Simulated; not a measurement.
An input:

```yaml
crystal:
  lattice:
    - [3.392396313, 0.0, 0.0]
    - [-1.6961981565, 2.9379013867, 0.0]
    - [0.0, 0.0, 5.6259761352]
  atoms:
    - { symbol: Sb, position: [0.3333333333, 0.6666666667, 0.25] }
    - { symbol: Sb, position: [0.6666666667, 0.3333333333, 0.75] }
hamiltonian:
  xc: rpbe
  pseudopotentials:
    kind: paw
    paw:
      Sb: "pseudopotentials/Sb.paw"
basis:
  ecutwfc: 420
  fft_grid_basis: typed
kpoints:
  mp_grid: { grid: [18, 18, 9], shift: [0, 0, 0] }
magnetization:
  spin_polarized: false
scf:
  occupations: { method: fermi_dirac, width: 0.1 }
```

Output

```
Engine: dft, aarch64-unknown-linux-gnu
Pseudopotentials: kind: paw
Pseudopotential: Sb, paw, valence charge 15, recommended cutoff 420 eV (normal) 
Functional definition: RPBE
  parameter kappa = 0.804
  parameter beta = 0.06672455060314922
  exchange = rpbe_x(kappa = kappa, mu = beta*pi^2/3)
  correlation = pbe_c(beta = beta)
Crystal: 2 atoms, lattice volume = 56.071 Å³
Basis set: ecut = 420 eV, 1099 PW (Γ)
Bands: 19, of which v1, the nominal top of the filled ones, is band 15 counted from 1 (14 counted from 0)
Symmetry: 24 space group operations
Space group: P63/mmc (ITA 194), of the structure as read, at distance tolerance 3.8e-5 Å
k-points: 185 of 2916
Non-local potential: Sb, projectors of the file, l = 0: 2, l = 1: 2, l = 2: 2, l = 3: 2
PAW form: soft (Blöchl's): semilocal exchange-correlation on the pseudo side does not see the compensation charge
PAW frozen core: Sb, regenerated for the run's functional, and the local potential with it (the file was generated under x = pbe(κ = 0.804, μ = 0.2195149727645171), c = pbe(β = 0.06672455060314922))
PAW one-centre angular grid: Sb, 590 points (default); XC on 64 Gauss nodes
Initial density: superposition of atomic densities (neutral atoms: chi_scale 0, normalization atom), corrected by the library's trained network
Initial wavefunctions: pseudopotential atomic-orbital guess
Functional: x = rpbe, c = pbe(β = 0.06672455060314922)
SCF iter   1: F=—  HF=-12985.781769 eV  |F-HF|=—  |Δ(HF+E_count)|=         —  Δρ=3.02e-3  dr2=2.24e-3  ethr=1.77e-3  ⟨swp⟩=5.6  Hψ=16872  notcnv=0
SCF iter   2: F=—  HF=-12985.780315 eV  |F-HF|=—  |Δ(HF+E_count)|=   1.45e-3  Δρ=1.17e-3  dr2=4.59e-4  ethr=7.46e-6  ⟨swp⟩=2.0  Hψ=7497  notcnv=0
SCF iter   3: F=—  HF=-12985.780496 eV  |F-HF|=—  |Δ(HF+E_count)|=   1.80e-4  Δρ=5.96e-4  dr2=1.34e-4  ethr=1.53e-6  ⟨swp⟩=1.0  Hψ=3500  notcnv=0
SCF iter   4: F=—  HF=-12985.780565 eV  |F-HF|=—  |Δ(HF+E_count)|=   6.95e-5  Δρ=8.35e-5  dr2=2.96e-6  ethr=4.47e-7  ⟨swp⟩=2.0  Hψ=4420  notcnv=0
SCF iter   5: F=—  HF=-12985.780564 eV  |F-HF|=—  |Δ(HF+E_count)|=   1.37e-6  Δρ=1.41e-5  dr2=8.95e-8  ethr=9.88e-9  ⟨swp⟩=3.0  Hψ=6863  notcnv=0
SCF iter   6: F=-12985.780564 eV  HF=-12985.780564 eV  |F-HF|=1.22e-9  |Δ(HF+E_count)|=   1.68e-8  Δρ=2.00e-6  dr2=1.74e-9  ethr=2.98e-10  ⟨swp⟩=1.0  Hψ=10524  notcnv=0
SCF 1 converged in 6 iterations: F = -12985.780564 eV  dr2 = 1.74e-9
SCF converged after 6 iterations
Free energy (F): -12985.780564 eV
Harris-Foulkes:  -12985.780564 eV  (|F-HF|=1.22e-9)
Internal energy: -12985.734696 eV  (E = F + TS)
E sigma→0 (E₀):  -12985.757630 eV
Entropy (-TS):   -0.045868 eV (-22.934 meV/atom)
Fermi energy:    11.170470 eV
--- Per-component energies (eV) ---
  E_band       = -304.381586
  E_kinetic    = 410.993434
  E_local      = -2929.455166  (includes V_loc(G=0)·N_el)
  E_nonlocal   = 721.584057
  E_hartree    = 1334.150745
  E_xc         = -276.557151
  E_vxc        = -191.172431  (∫ρ·V_xc dr)
  E_paw        = -9166.262880  (= ΣΔE_a)
  E_vpaw       = -984.634278  (= ΣTr[D̂ρ^β])
  E_aug_tail   = -0.000003  (compensation charges beyond the density's cutoff)
  E_ewald      = -3080.168089
  E_core_change = -0.019642  (= ΣΔE_core)
  E_smearing   = -0.045868  (= −TS)
  E_closure    = 0.000000  (closes the sum)
  Σ components = -12985.780564   (vs F -12985.780564, Δ=0.00e0)
```

The run behind this (2 atoms in its input) took 3.9 s on 2 threads of Arm Neoverse V1. The host was shared with other jobs. The program was a development build.
